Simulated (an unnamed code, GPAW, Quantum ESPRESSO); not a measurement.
# Graphene with a substitutional Mn in every 14 sites: bands and core levels, part 3 of 9

Wanted: the XPS lines and the band structure of graphene with a substitutional Mn in every 14 sites.

unnamed code, Quantum ESPRESSO 7.5 and GPAW 26.7.0; DFT, PBE, plane-wave PAW, default files, scalar-relativistic (the session's first sound run).

So far, work function, upper face (eV): step 2 (the plain sheet) 4.25; step 3 (relaxing the atoms) 3.12.

### Step 4. Bands, DOS and potential

The main run: bands along the zone's path, the projected DOS and the planar potential. The cell holds 7 small cells, so the bands are unfolded.

The input, input.yaml:

```yaml
crystal:
  lattice:
    - [6.1675, 2.1364846711, 0.0]
    - [-4.934, 4.2729693423, 0.0]
    - [0.0, 0.0, 14.641820361]
  atoms:
    - { symbol: Mn, position: [0.2370354749, 0.0474023788, 0.5558140395], spin: 4.0 }
    - { symbol: C, position: [0.6166948371, 0.5234590967, 0.4740325442] }
    - { symbol: C, position: [0.5257045144, 0.9050338737, 0.4756982909], spin: 0.3 }
    - { symbol: C, position: [0.0944055067, 0.6172625739, 0.4753768165], spin: 0.3 }
    - { symbol: C, position: [0.7613495044, 0.9514391131, 0.4740144602] }
    - { symbol: C, position: [0.186306876, 0.2488229726, 0.4866954078], spin: 0.3 }
    - { symbol: C, position: [0.9037902894, 0.3809763014, 0.4708732137] }
    - { symbol: C, position: [0.4891085801, 0.0984843534, 0.4866026255], spin: 0.3 }
    - { symbol: C, position: [0.9494776617, 0.1904126079, 0.4754456703], spin: 0.3 }
    - { symbol: C, position: [0.8059557967, 0.7591305646, 0.4756617962], spin: 0.3 }
    - { symbol: C, position: [0.6675301088, 0.3353139752, 0.4754058531], spin: 0.3 }
    - { symbol: C, position: [0.33339066, 0.6680869637, 0.4740125778] }
    - { symbol: C, position: [0.0359967927, 0.795697842, 0.4864613966], spin: 0.3 }
    - { symbol: C, position: [0.3797966171, 0.4788344411, 0.4757696537], spin: 0.3 }
magnetization:
  spin_polarized: true
kpoints:
  mp_grid: { grid: [12, 12, 1] }
scf:
  occupations: { method: fermi_dirac, width: 0.03 }
  n_extra_bands: 12
hamiltonian:
  xc: pbe
  pseudopotentials: { kind: paw }
output:
  forces: true
  write_potential: true
  volumetric_format: []
  dos:
    projected: true
    de: 0.05
    e_range: [-30, 12]
    method: { smearing: { sigma: 0.15, scheme: gaussian } }
  eigenstates:
    kpoints:
      - [0.33333333, 0.33333333, 0.0]
      - [0.25, 0.3125, 0.0]
      - [0.16666667, 0.29166667, 0.0]
      - [0.08333333, 0.27083333, 0.0]
      - [0.0, 0.25, 0.0]
      - [-0.08333333, 0.22916667, 0.0]
      # [... 30 more points ...]
      - [0.375, 0.125, 0.0]
      - [0.35416667, 0.22916667, 0.0]
    e_range: [-10.0, 5.0]
    unfold: { supercell_matrix: [[3, 1, 0], [-1, 2, 0], [0, 0, 1]] }
efield:
  axis: 3
  dipole_correction: true
```

Started as:

```
$ dft run input.yaml --threads 8 --pin off --max-ram 22528MiB --backend cpu --events-out ev --progress --plain --runs-dir out
```

Numbers of over 12 decimals in the logs are rounded to 6 here.

What it wrote:

```text
[...]
Crystal: 14 atoms, lattice volume = 540.209 Å³
Basis set: ecut = 420 eV, 10501 PW (Γ), exchange–correlation on 90×90×200 points (8 copies of the dense FFT grid, shifted against one another)
Bands: 46, of which v1, the nominal top of the filled ones, is band 34 counted from 1 (33 counted from 0)
Symmetry: 1 space group operations
k-points: 74 of 144 (time reversal used)
[...]
Starting moments: Σ|m| = 6.7 μB on 10 of 14 sites
[...]
SCF iter   1: F=—  HF=-7083.984300 eV  |F-HF|=—  |Δ(HF+E_count)|=         —  Δρ=4.10e-2 (↑3.57e-2 ↓4.10e-2)  dr2=2.59e1  dr2_m=1.64e0  M=3.000 μB ∫|m|=3.542 μB  β_m=0.54  ethr=3.10e-3  p=0.000 e·Å  D=1.98e-8 V/Å  ΔV_dip=-0.00 eV  dr2_dipole=1.48e-1  V_vac-E_F(+/−)=4.73/4.73 eV  ⟨swp⟩=17.1  Hψ=45419  notcnv=0
[...]
SCF iter  14: F=-7155.533436 eV  HF=-7155.533436 eV  |F-HF|=9.12e-9  |Δ(HF+E_count)|=   5.91e-8  Δρ=1.48e-6 (↑1.29e-6 ↓1.48e-6)  dr2=1.26e-8  dr2_m=4.43e-9  M=2.936 μB ∫|m|=3.484 μB  ethr=1.06e-10  p=0.217 e·Å  D=7.27e-2 V/Å  ΔV_dip=-1.07 eV  dr2_dipole=1.95e-10  V_vac-E_F(+/−)=3.14/4.20 eV  ⟨swp⟩=26.4  Hψ=70389  notcnv=0
SCF 1 converged in 14 iterations: F = -7155.533436 eV  dr2 = 1.26e-8
[...]
this state was not tested for a lower state beside it, because the mixer in use, unlike msr1, does not test its closes by its own steps (another_mixer; see scf.mixing.algorithm and scf.lower_state_search)
[...]
efield: sawtooth ramp at fractional position 0.9633 (kept from the solve that this one continues, or follows in the run), width 0.1000; the density the first Hamiltonian is built on has a dipole p = 0.217 e·Å; the dipole correction subtracts the counter field D = 7.27e-2 V/Å, which shifts the + side's vacuum level by -1.07 eV against the − side's; the planar-averaged density in the ramp window peaks in size at 5.1e-6 e/Å³
SCF converged after 14 iterations
Magnetization: 2.9359 μB (34.9679 up, 32.0321 down)
Absolute magnetization: 3.4841 μB (∫|ρ↑−ρ↓|, with the PAW one-centre terms)
[...]
Per-site moments (μB) at R_I (Å): [(2.075355, 0.748922), (7.330513475081262e-5, 0.582276), (0.020956, 0.580215), (0.024653, 0.579284), (6.04319876024141e-5, 0.582217), (-0.043371, 0.579360), (-0.014033, 0.585026), (-0.043336, 0.579326), (0.024690, 0.579360), (0.020931, 0.580158), (0.024645, 0.579326), (7.020843734896624e-5, 0.582259), (-0.043286, 0.579284), (0.020944, 0.580210)]
Free energy (F): -7155.533436 eV
[...]
Internal energy: -7155.528925 eV  (E = F + TS)
E sigma→0 (E₀):  -7155.531181 eV
Entropy (-TS):   -0.004511 eV (-0.322 meV/atom)
Fermi energy:    -0.792863 eV
Dipole field:    D = 0.072736 V/Å  (p = 0.217145 e·Å, saw-weighted, corrected)
Work function:   Φ+ = 3.1370 eV   Φ− = 4.2021 eV
[...]
--- Forces (eV/Å), atoms counted from 1 ---
  atom   1  Mn    -0.00326423     0.00297018     0.01544408
  atom   2  C     -0.00037966    -0.00070619    -0.00778225
  atom   3  C     -0.00827660    -0.01215858     0.00971750
  atom   4  C      0.00521521    -0.00224684    -0.00520649
  atom   5  C      0.00501682    -0.00299192    -0.00733445
  atom   6  C     -0.00596285     0.01011877    -0.00647112
  atom   7  C     -0.00083463     0.00426065     0.00724543
  atom   8  C      0.01663907     0.00135175    -0.00855581
  atom   9  C      0.00382922    -0.00119060    -0.00156963
  atom  10  C     -0.00394757     0.00528714     0.00780895
  atom  11  C     -0.00311933     0.00308993    -0.00098998
  atom  12  C     -0.00180881     0.00720219    -0.00509202
  atom  13  C     -0.00605269    -0.01240027    -0.00340477
  atom  14  C      0.00294556    -0.00258705     0.00642551
  max |Σ_I F_I| component: 2.35e-4 eV/Å
--- Band table (eV; the first three rows and the last of 148) ---
  k-point 0 ↑: bands = [... 30 lower, -3.8753, -3.8741, -3.0832, -3.0824, -1.4370, 0.6641, 0.7013, 0.7020, ... 8 higher]
  k-point 1 ↑: bands = [... 30 lower, -3.8651, -3.8015, -3.0701, -3.0592, -1.4230, 0.6587, 0.6882, 0.6982, ... 8 higher]
  k-point 2 ↑: bands = [... 30 lower, -3.8413, -3.6505, -3.0217, -2.9564, -1.3802, 0.6090, 0.6515, 0.6994, ... 8 higher]
  k-point 73 ↓: bands = [... 30 lower, -2.6183, -2.0187, -0.7591, -0.3911, 0.0898, 0.7300, 0.8091, 1.1718, ... 8 higher]
```

Wall time 100 s (8 threads of AMD EPYC 7B13 (Zen 3), shared host); peak memory 3 GiB.

Numbers from this step:

```
free energy                                    : -7155.5334 eV
energy at zero smearing                        : -7155.5312 eV
smearing term TS                               : 0.004511 eV
Fermi energy                                   : -0.7929 eV
magnetization                                  : 2.936 μB
absolute magnetization                         : 3.484 μB
share of occupied states in no projected shell : 0.0063 of the occupied states in the window
DOS at the Fermi level                         : 2.114 states/eV/cell
work function, upper face                      : 3.137 eV
work function, lower face                      : 4.202 eV
```

A(k,E), total, spin up over k along the path and E. Zero: Fermi level.

Ten even steps from '0' (0.01 eV⁻¹) to '9' (1.97 eV⁻¹), each cell a mean:
```
000020012289998533112000000000
000100001235764210001200000000
000200000000000000000100000000
002100000111111111000122211100
133111233356665532211233334311
330000000000000000000001111233
620000000000000000000000000036
001000000011111100000001001110
220000000000000000000001110122
013111100010001100011121223100
112110111122222211111122222211
111321111236874211111232211111
001231112532013320012211111100
211133223211111243224211111112
000013101101110011131000000000
000112432222222223552110000000
000000274200000124312444200000
000001347300000175211111221000
000012120455346411100000110000
000122310001210000001000022100
101232100000000000210000002001
003221000000000000020000000200
```
Columns: k along the path (Å⁻¹) from 0 to 4.02; rows upwards: E (eV) from -9.7 to 4.04.

A(k,E), total, spin dn over k along the path and E. Zero: Fermi level.

Values in eV⁻¹, 12 rows by 16 columns, each cell a mean:
```
0.04 0.11 0.39 0.13 0.36 0.81 1.51 1.33 0.52 0.23 0.21 0.29 0.12 0.07 0.08 0.04
0.22 0.60 0.34 0.33 0.49 0.71 0.75 0.74 0.57 0.42 0.31 0.50 0.32 0.37 0.28 0.23
0.55 0.24 0.10 0.15 0.28 0.33 0.42 0.37 0.38 0.24 0.15 0.23 0.57 0.56 0.57 0.57
0.45 0.30 0.25 0.22 0.21 0.23 0.28 0.26 0.23 0.17 0.22 0.24 0.25 0.28 0.38 0.45
0.43 0.20 0.03 0.06 0.08 0.08 0.02 0.05 0.10 0.06 0.07 0.08 0.15 0.14 0.36 0.43
0.19 0.34 0.19 0.09 0.13 0.37 0.93 0.62 0.19 0.11 0.09 0.23 0.42 0.50 0.33 0.19
0.19 0.31 0.28 0.17 0.36 0.51 0.17 0.32 0.48 0.31 0.21 0.40 0.32 0.25 0.20 0.19
0.08 0.12 0.44 0.30 0.24 0.24 0.24 0.23 0.24 0.20 0.54 0.26 0.12 0.12 0.13 0.08
0.06 0.10 0.18 0.73 0.62 0.43 0.31 0.37 0.51 0.81 0.68 0.31 0.20 0.13 0.07 0.06
0.05 0.05 0.17 0.49 0.91 0.52 0.07 0.18 0.83 0.65 0.23 0.44 0.49 0.32 0.12 0.05
0.03 0.14 0.51 0.47 0.12 0.41 0.81 0.72 0.16 0.23 0.16 0.11 0.10 0.39 0.24 0.05
0.10 0.49 0.44 0.19 0.02 0.02 0.02 0.02 0.04 0.13 0.29 0.04 0.02 0.04 0.35 0.11
```
Columns: k along the path (Å⁻¹) from 0 to 4.02; rows upwards: E (eV) from -9.7 to 4.04.

Peaks of A(k,E) at the labelled points: for each region the eleven nearest the zero at most, each over 6 % of that point's highest, less those above the energy where the solved bands run out; weight and spread sum the levels within three half widths or 0.3 eV, so near peaks share levels. Peaks of the spectral function:

| point | weight on | E (eV) | A (1/eV) | weight near the peak | rms spread of levels (eV) |
| --- | --- | --- | --- | --- | --- |
| K | total | -2 | 0.612 | 0.243 | 0.123 |
| K | total | -1.34 | 1.952 | 0.298 | 0 |
| K | total | -0.82 | 3.515 | 0.544 | 0 |
| K | total | 0.22 | 6.921 | 1.87 | 0.084 |
| K | total | 0.38 | 3.63 | 1.87 | 0.084 |
| K | total | 1.04 | 2.88 | 0.674 | 0.048 |
| K | total | 1.14 | 2.409 | 0.786 | 0.102 |
| K | total | 1.34 | 0.909 | 0.786 | 0.102 |
| K | total | 1.64 | 0.423 | 0.239 | 0.22 |
| K | total | 1.84 | 0.59 | 0.236 | 0.176 |
| K | total | 2.08 | 0.746 | 0.217 | 0.172 |
| Γ | total | -3.32 | 1.326 | 1.127 | 0.085 |
| Γ | total | -3.08 | 6.269 | 1.127 | 0.085 |
| Γ | total | -2.56 | 6.575 | 1.342 | 0.113 |
| Γ | total | -2.28 | 2.896 | 1.469 | 0.127 |
| Γ | total | -0.64 | 1.69 | 0.262 | 0 |
| Γ | total | 0.24 | 1.913 | 0.304 | 0.001 |
| Γ | total | 1.02 | 2.739 | 0.423 | 0 |
| Γ | total | 1.48 | 6.313 | 1.13 | 0.019 |
| Γ | total | 2.16 | 4.544 | 1.001 | 0.041 |
| Γ | total | 3.38 | 5.89 | 1.944 | 0.127 |
| Γ | total | 3.64 | 8.265 | 3.933 | 0.168 |
| M | total | -1.82 | 0.449 | 0.455 | 0.079 |
| M | total | -1.56 | 2.436 | 0.455 | 0.079 |
| M | total | -1.22 | 1.081 | 0.159 | 0 |
| M | total | -0.44 | 1.015 | 0.159 | 0 |
| M | total | 0.04 | 0.662 | 0.095 | 0 |
| M | total | 0.4 | 1.428 | 0.214 | 0 |
| M | total | 0.9 | 2.206 | 0.681 | 0.085 |
| M | total | 0.96 | 2.633 | 0.681 | 0.085 |
| M | total | 1.14 | 0.998 | 0.787 | 0.141 |
| M | total | 1.32 | 1.005 | 0.755 | 0.143 |
| M | total | 1.52 | 2.852 | 0.655 | 0.089 |

The DOS has structure finer than the step of the table below, so its rows give means over 1 eV, whole bins alone (the curve runs from -21.4 to 4.38 eV). Peaks (eV: height): total -5.9: 6.73, -4.1: 9.15, 1.5: 7.84, 2.2: 7.45; C 2p -6.6: 5.97, -5.9: 5.94, -5.3: 5.93, -4.1: 7.12; Mn 3d -2.8: 2.71, 0.3: 3.88, 1.0: 2.11, 2.2: 1.65; C 2s -19.1: 2.52, -18.4: 1.83, -17.2: 2.16, -16.3: 2.17; Mn 4s -4.1: 0.325, 1.1: 0.696, 1.5: 0.882, 2.2: 0.705.

* holds the states left over by the projection beside any projected weight of its own. DOS against E, zero at the Fermi level; means over each step; values in states/eV/cell:

| E (eV) | total | C 2p | Mn 3d | C 2s | Mn 4s | Mn 4p* |
| --- | --- | --- | --- | --- | --- | --- |
| -20 | 0.170 | 0.00965 | 9.5e-5 | 0.154 | 0.00348 | 4.3e-5 |
| -19 | 2.16 | 0.341 | 0.00374 | 1.76 | 0.0171 | 7.8e-4 |
| -18 | 1.72 | 0.507 | 0.00356 | 1.17 | 0.00954 | 7.1e-4 |
| -17 | 2.06 | 0.725 | 0.00756 | 1.29 | 0.0101 | 0.00155 |
| -16 | 2.61 | 1.04 | 0.0136 | 1.51 | 0.0108 | 0.00237 |
| -15 | 2.10 | 0.916 | 0.0132 | 1.14 | 0.00368 | 9.8e-4 |
| -14 | 1.35 | 0.630 | 0.00589 | 0.697 | 0.00415 | 6.8e-4 |
| -13 | 2.63 | 1.56 | 0.0200 | 1.00 | 0.0163 | 0.00277 |
| -12 | 2.50 | 1.62 | 0.0251 | 0.820 | 0.00638 | 0.0144 |
| -11 | 1.89 | 1.31 | 0.0209 | 0.537 | 0.00547 | 0.0186 |
| -10 | 2.53 | 2.02 | 0.0367 | 0.444 | 0.00676 | 0.0272 |
| -9 | 2.32 | 1.85 | 0.0293 | 0.407 | 0.0139 | 0.0198 |
| -8 | 3.93 | 3.38 | 0.0767 | 0.410 | 0.0111 | 0.0487 |
| -7 | 5.68 | 5.20 | 0.113 | 0.276 | 0.0170 | 0.0790 |
| -6 | 5.29 | 4.74 | 0.285 | 0.188 | 0.0295 | 0.0511 |
| -5 | 3.50 | 3.10 | 0.301 | 0.0579 | 0.0107 | 0.0267 |
| -4 | 6.39 | 4.79 | 1.26 | 0.152 | 0.148 | 0.0396 |
| -3 | 4.63 | 2.68 | 1.87 | 0.0563 | 0.0132 | 0.0188 |
| -2 | 3.53 | 2.24 | 1.24 | 0.0244 | 0.0141 | 0.0178 |
| -1 | 1.30 | 0.851 | 0.348 | 0.0145 | 0.0633 | 0.0240 |
| 0 | 2.64 | 0.966 | 1.50 | 0.0318 | 0.0924 | 0.0540 |
| 1 | 4.34 | 2.04 | 1.14 | 0.245 | 0.435 | 0.474 |
| 2 | 5.54 | 2.88 | 1.04 | 0.347 | 0.546 | 0.725 |
| 3 | 2.69 | 1.76 | 0.148 | 0.0493 | 0.0810 | 0.654 |

Sums over each group's atoms; a table of it gives point samples, which can step over narrow peaks. DOS of the group against E, zero at the Fermi level; 7 of 8 lines; values in states/eV:

| E (eV) | next shell: C 2p | centre: C 2p | centre: Mn 3d | far: C 2p | next shell: C 2s | centre: C 2s | centre: Mn 4s |
| --- | --- | --- | --- | --- | --- | --- | --- |
| -20 | 0 | 4.2e-6 | 0 | 0 | 1.5e-4 | 2.7e-5 | 4.8e-6 |
| -18 | 0.281 | 0.0810 | 0.00303 | 0.0309 | 0.671 | 0.0977 | 0.00272 |
| -16 | 0.801 | 0.194 | 0.0162 | 0.0959 | 1.08 | 0.404 | 0.00823 |
| -14 | 0.375 | 0.0946 | 0.00521 | 0.0303 | 0.445 | 0.124 | 0.00284 |
| -12 | 1.79 | 0.360 | 0.0440 | 0.135 | 0.636 | 0.463 | 0.00973 |
| -10 | 1.51 | 0.366 | 0.0362 | 0.169 | 0.185 | 0.118 | 0.00629 |
| -8 | 1.80 | 0.384 | 0.0625 | 0.210 | 0.169 | 0.134 | 0.00481 |
| -6 | 3.75 | 1.36 | 0.296 | 0.246 | 0.159 | 0.0719 | 0.0503 |
| -4 | 2.94 | 2.72 | 1.26 | 0.504 | 0.0968 | 0.0896 | 0.241 |
| -2 | 1.88 | 0.646 | 1.46 | 0.183 | 0.0164 | 0.00649 | 0.0152 |
| 0 | 0.706 | 0.136 | 1.40 | 0.0308 | 0.0243 | 0.00306 | 0.0356 |
| 2 | 1.36 | 1.36 | 1.18 | 0.226 | 0.0604 | 0.298 | 0.527 |
| 4 | 0.689 | 0.350 | 0.141 | 0.0999 | 0.00832 | 0.0369 | 0.0996 |

This run's widths, added to any smearing of the DOS itself: Gaussian 0.2 eV, Lorentzian 0.05 eV plus 0.03 an eV of depth. Table of intensity by binding energy, zero at the Fermi level; values in % of the maximum within 13 eV:

| binding energy (eV) | 21.2 eV | 100 eV | 900 eV | 1486.7 eV | 8047.8 eV |
| --- | --- | --- | --- | --- | --- |
| -1 | 0.580 | 0.597 | 0.664 | 0.825 | 0.813 |
| 0 | 7.63 | 14.2 | 15.2 | 16.8 | 14.8 |
| 1 | 13.1 | 16.0 | 15.5 | 16.4 | 9.91 |
| 2 | 46.3 | 66.5 | 63.4 | 63.4 | 17.4 |
| 3 | 50.2 | 89.5 | 88.6 | 88.9 | 24.1 |
| 4 | 94.7 | 76.7 | 72.1 | 83.9 | 88.1 |
| 5 | 47.2 | 24.1 | 17.4 | 19.4 | 12.2 |
| 6 | 81.6 | 36.4 | 28.2 | 35.8 | 35.8 |
| 7 | 81.8 | 30.7 | 23.2 | 31.9 | 33.7 |
| 8 | 53.1 | 22.6 | 24.2 | 36.0 | 41.2 |
| 9 | 33.1 | 15.4 | 20.8 | 32.5 | 40.3 |
| 10 | 33.4 | 16.1 | 22.0 | 34.3 | 41.6 |
| 11 | 18.8 | 14.6 | 26.6 | 42.7 | 53.4 |
| 12 | - | 19.5 | 38.8 | 63.0 | 79.3 |
| 13 | - | 18.8 | 41.2 | 67.5 | 87.5 |
| 14 | - | 14.0 | 34.5 | 57.0 | 73.2 |
| 15 | - | 19.5 | 49.6 | 82.0 | 105 |
| 16 | - | 22.5 | 59.2 | 98.2 | 126 |
| 17 | - | 19.9 | 54.2 | 90.1 | 117 |
| 18 | - | 16.8 | 47.8 | 79.6 | 103 |
| 19 | - | 20.3 | 61.5 | 103 | 135 |
| 20 | - | 4.84 | 14.7 | 24.6 | 32.5 |
| 21 | - | 1.33 | 3.82 | 6.36 | 8.33 |

Maxima picked by a test of local sharpness, so broad peaks and shoulders can be missing; peaks within 0.45 eV of a curve's cut are left out. Valence peaks, by row, the first 40 of 67 rows:

| photon energy (eV) | binding energy (eV) | height (% of the maximum within 13 eV) | main shell | its share (%) |
| --- | --- | --- | --- | --- |
| 21.2 | 9.6 | 34.93 | C 2p | 94.15 |
| 21.2 | 8.2 | 59.71 | C 2p | 95.67 |
| 21.2 | 7.15 | 82.59 | C 2p | 97.9 |
| 21.2 | 6.65 | 85.49 | C 2p | 98.2 |
| 21.2 | 5.85 | 85.01 | C 2p | 97.46 |
| 21.2 | 5.45 | 83.36 | C 2p | 97.64 |
| 21.2 | 4.1 | 100 | C 2p | 95.18 |
| 21.2 | 3.2 | 55.07 | C 2p | 90.24 |
| 21.2 | 2.65 | 51.85 | C 2p | 87.8 |
| 21.2 | 2 | 46.68 | C 2p | 90.72 |
| 21.2 | 0.4 | 21.29 | C 2p | 94.16 |
| 100 | 19.05 | 20.51 | C 2s | 91.45 |
| 100 | 17.3 | 22.31 | C 2s | 82.5 |
| 100 | 16.15 | 22.92 | C 2s | 78.57 |
| 100 | 13.2 | 20.85 | C 2s | 64.03 |
| 100 | 12.5 | 18.45 | C 2s | 57.19 |
| 100 | 11.95 | 19.84 | C 2s | 55.66 |
| 100 | 8.25 | 26.5 | C 2p | 59.97 |
| 100 | 6.65 | 32.47 | C 2p | 71.93 |
| 100 | 5.75 | 40.84 | C 2p | 55.21 |
| 100 | 5.5 | 41.29 | C 2p | 54.46 |
| 100 | 4.1 | 79.16 | Mn 3d | 62.53 |
| 100 | 2.8 | 100 | Mn 3d | 87.11 |
| 100 | 2 | 67.01 | Mn 3d | 81.74 |
| 100 | 0.45 | 19 | Mn 3d | 65.35 |
| 900 | 19.1 | 62.55 | C 2s | 98.5 |
| 900 | 17.3 | 61.74 | C 2s | 97.44 |
| 900 | 16.15 | 60.71 | C 2s | 96.88 |
| 900 | 14.35 | 43.97 | C 2s | 96.36 |
| 900 | 13.2 | 46.45 | C 2s | 93.57 |
| 900 | 12.5 | 37.27 | C 2s | 92.38 |
| 900 | 11.95 | 39.37 | C 2s | 91.44 |
| 900 | 8.25 | 30.81 | C 2s | 72.59 |
| 900 | 7.2 | 24.31 | C 2s | 55.02 |
| 900 | 5.8 | 32.45 | Mn 3d | 49.42 |
| 900 | 4.1 | 74.81 | Mn 3d | 71.39 |
| 900 | 2.8 | 100 | Mn 3d | 93.98 |
| 900 | 2 | 63.81 | Mn 3d | 92.61 |
| 900 | 0.45 | 24.27 | Mn 3d | 55.2 |
| 1487 | 19.1 | 104.6 | C 2s | 98.55 |

From the Fermi level. The planar mean, electrostatic potential by z:

| z (Å) | planar mean, electrostatic potential (eV) |
| --- | --- |
| 0.0 | 3.53 |
| 0.5 | 3.89 |
| 1.0 | 4.20 |
| 1.5 | 4.20 |
| 2.0 | 4.20 |
| 2.5 | 4.20 |
| 3.0 | 4.20 |
| 3.5 | 4.20 |
| 4.0 | 4.20 |
| 4.5 | 4.19 |
| 5.0 | 4.12 |
| 5.5 | 3.77 |
| 6.0 | 1.82 |
| 6.5 | -9.69 |
| 7.0 | -25.5 |
| 7.5 | -10.4 |
| 8.0 | -1.87 |
| 8.5 | 0.0249 |
| 9.0 | 2.03 |
| 9.5 | 2.76 |
| 10.0 | 3.00 |
| 10.5 | 3.09 |
| 11.0 | 3.12 |
| 11.5 | 3.13 |
| 12.0 | 3.13 |
| 12.5 | 3.14 |
| 13.0 | 3.14 |
| 13.5 | 3.14 |
| 14.0 | 3.14 |

The intensity has structure finer than the step of the table below, so its rows give means over 1 eV, whole bins alone (the curve runs from -21.4 to 1.38 eV). Peaks (eV: height): Mn L-alpha -2.8: 99.9; C K -6.6: 90.2, -4.1: 99.5; C K, E along x -8.2: 85.0, -6.6: 93.5, -4.1: 85.3; C K, E along y -8.2: 85.0, -6.6: 93.5, -4.1: 85.2; C K, E along z -5.4: 114, -4.1: 128, -1.9: 118, -0.4: 51.0.

Shapes are the site's partial DOS without matrix elements, which overweights lines from ligand s bands. The intensity by emission energy less the core level's binding energy, zero at the Fermi level; means over each step; values in % of the unpolarised maximum:

| emission energy less the core level's binding energy (eV) | Mn L-alpha | C K | C K, E along x | C K, E along y | C K, E along z |
| --- | --- | --- | --- | --- | --- |
| -20 | 0.145 | 1.76 | 2.56 | 2.56 | 0.156 |
| -19 | 0.272 | 5.98 | 8.85 | 8.85 | 0.252 |
| -18 | 0.361 | 9.50 | 14.1 | 14.1 | 0.269 |
| -17 | 0.534 | 13.1 | 19.4 | 19.4 | 0.325 |
| -16 | 0.754 | 16.5 | 24.5 | 24.5 | 0.382 |
| -15 | 0.817 | 16.4 | 24.4 | 24.4 | 0.415 |
| -14 | 0.762 | 15.2 | 22.5 | 22.5 | 0.508 |
| -13 | 1.19 | 24.5 | 36.3 | 36.3 | 0.829 |
| -12 | 1.52 | 27.5 | 40.7 | 40.7 | 1.06 |
| -11 | 1.65 | 25.6 | 37.8 | 37.8 | 1.39 |
| -10 | 2.29 | 34.4 | 50.5 | 50.5 | 2.34 |
| -9 | 2.81 | 37.5 | 53.8 | 53.8 | 4.88 |
| -8 | 4.81 | 59.7 | 72.4 | 72.4 | 34.1 |
| -7 | 7.46 | 85.6 | 84.5 | 84.5 | 87.8 |
| -6 | 15.9 | 84.5 | 77.9 | 77.9 | 97.7 |
| -5 | 24.0 | 60.4 | 42.0 | 42.0 | 97.1 |
| -4 | 59.9 | 79.2 | 61.7 | 61.6 | 114 |
| -3 | 88.0 | 49.9 | 27.0 | 27.1 | 95.6 |
| -2 | 65.3 | 40.8 | 10.0 | 10.1 | 102 |
| -1 | 24.0 | 17.5 | 3.96 | 3.96 | 44.5 |
| 0 | 11.2 | 9.21 | 2.26 | 2.27 | 22.0 |

Sums over each group's atoms; left-over states aren't shared out by site. Site centres, by row:

| group | element | shell | occupied states | centre of occupied part (eV) | centre up to the window's top (eV) |
| --- | --- | --- | --- | --- | --- |
| centre | Mn | 4s | 0.4995 | -5.518 | -0.3817 |
| centre | Mn | 3d | 5.846 | -3.465 | -1.635 |
| centre | C | 2s | 3.052 | -13.25 | -10.99 |
| centre | C | 2p | 9.344 | -6.39 | -4.258 |
| next shell | C | 2s | 8.163 | -14.9 | -14.63 |
| next shell | C | 2p | 27.6 | -7.81 | -6.329 |
| far | C | 2s | 0.9109 | -14.77 | -14.18 |
| far | C | 2p | 3.042 | -7.793 | -6.041 |

Window up to 4.4 eV. Shell moments, by row:

| element | shell | occupied states an atom | centre of occupied part (eV) | rms width of occupied part (eV) | centre up to the window's top (eV) | rms width up to the window's top (eV) |
| --- | --- | --- | --- | --- | --- | --- |
| Mn | 4s | 0.4995 | -5.518 | 5.424 | -0.3817 | 4.568 |
| Mn | 4p* | 0.4238 | -6.239 | 3.416 | 2.706 | 2.846 |
| Mn | 3d | 5.846 | -3.465 | 2.184 | -1.635 | 2.909 |
| C | 2s | 0.9328 | -14.47 | 3.937 | -13.58 | 5.341 |
| C | 2p | 3.076 | -7.477 | 4.211 | -5.776 | 5.33 |

[end of part 3 of 9]

[Logs are printed without paths, hosts, clocks, repeated set-up lines and the standing remarks that a program may print on its own settings, such as how far it seeks lower states.]

[Hosts, paths, dates, database ids (printed as entryN), source tags and the programs' standing remarks are cut or masked in the printed files.]

[Maps of the electrostatic potential energy from the unnamed code leave out the sawtooth potential of an applied field or a dipole correction, so their vacuum need not be flat; work functions include it.]
